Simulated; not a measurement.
All numbers below come from DFT PBE, scalar-relativistic, plane waves, PAW. All cells share a 420 eV cutoff and Γ-centred k meshes spaced at most about 0.3 Å⁻¹ (about 0.25 or finer for metals, 2π included). No spin polarisation in the final relaxations.

All energies are static (0 K, no zero-point motion). All come from trial cells, and lower structures may exist.

Task: These unrelaxed guesses for Zr5AlN6 are each relaxed within their symmetry. Order them by the energy at which they end, lowest first.
A.

```cif
data_structure
_symmetry_space_group_name_H-M 'P4/mmm'
_symmetry_Int_Tables_number 123
_cell_length_a 3.3667
_cell_length_b 3.3667
_cell_length_c 14.2835
_cell_angle_alpha 90.000
_cell_angle_beta 90.000
_cell_angle_gamma 90.000
_cell_volume 161.89
loop_
_atom_site_label
_atom_site_type_symbol
_atom_site_symmetry_multiplicity
_atom_site_Wyckoff_symbol
_atom_site_fract_x
_atom_site_fract_y
_atom_site_fract_z
_atom_site_occupancy
Zr1 Zr 2 g 0.00000 0.00000 0.66667 1
Zr2 Zr 2 h 0.50000 0.50000 0.83333 1
Zr3 Zr 1 a 0.00000 0.00000 0.00000 1
Al1 Al 1 d 0.50000 0.50000 0.50000 1
N1 N 2 g 0.00000 0.00000 0.83333 1
N2 N 1 c 0.50000 0.50000 0.00000 1
N3 N 2 h 0.50000 0.50000 0.33333 1
N4 N 1 b 0.00000 0.00000 0.50000 1
```

B.

```cif
data_structure
_symmetry_space_group_name_H-M 'P-6m2'
_symmetry_Int_Tables_number 187
_cell_length_a 3.3073
_cell_length_b 3.3073
_cell_length_c 17.0908
_cell_angle_alpha 90.000
_cell_angle_beta 90.000
_cell_angle_gamma 120.000
_cell_volume 161.89
loop_
_atom_site_label
_atom_site_type_symbol
_atom_site_symmetry_multiplicity
_atom_site_Wyckoff_symbol
_atom_site_fract_x
_atom_site_fract_y
_atom_site_fract_z
_atom_site_occupancy
Zr1 Zr 1 c 0.33333 0.66667 0.00000 1
Zr2 Zr 2 h 0.33333 0.66667 0.33333 1
Zr3 Zr 2 i 0.66667 0.33333 0.16667 1
Al1 Al 1 f 0.66667 0.33333 0.50000 1
N1 N 2 g 0.00000 0.00000 0.91667 1
N2 N 2 g 0.00000 0.00000 0.25000 1
N3 N 2 g 0.00000 0.00000 0.58333 1
```

C.

```cif
data_structure
_symmetry_space_group_name_H-M 'P-62m'
_symmetry_Int_Tables_number 189
_cell_length_a 5.7284
_cell_length_b 5.7284
_cell_length_c 5.6969
_cell_angle_alpha 90.000
_cell_angle_beta 90.000
_cell_angle_gamma 120.000
_cell_volume 161.89
loop_
_atom_site_label
_atom_site_type_symbol
_atom_site_symmetry_multiplicity
_atom_site_Wyckoff_symbol
_atom_site_fract_x
_atom_site_fract_y
_atom_site_fract_z
_atom_site_occupancy
Zr1 Zr 2 c 0.66667 0.33333 0.00000 1
Zr2 Zr 3 g 0.00000 0.33333 0.50000 1
Al1 Al 1 a 0.00000 0.00000 0.00000 1
N1 N 6 i 0.66667 0.00000 0.75000 1
```

Result: A (ends in P4/mmm, 0 meV/atom), B (ends in P-6m2, 102 meV/atom), C (ends in P-62m, 128 meV/atom).

Cells relaxed within their symmetry can be saddle points. Some types were kept out of the candidates beforehand, so the set may lack a known form.

Cost: 3 of the runs behind this (PBE cell relaxation; inputs of 12 atoms) needed 7.6 to 11 min of wall time each, on one thread of Intel Xeon at 2.5 GHz (Skylake/Cascade Lake). Launch command: `dft run input.yaml --threads 1 --pin off --max-ram 2560MiB --backend cpu --events-out ev --progress --plain --runs-dir out`. The hosts were shared, and the program was a development build.
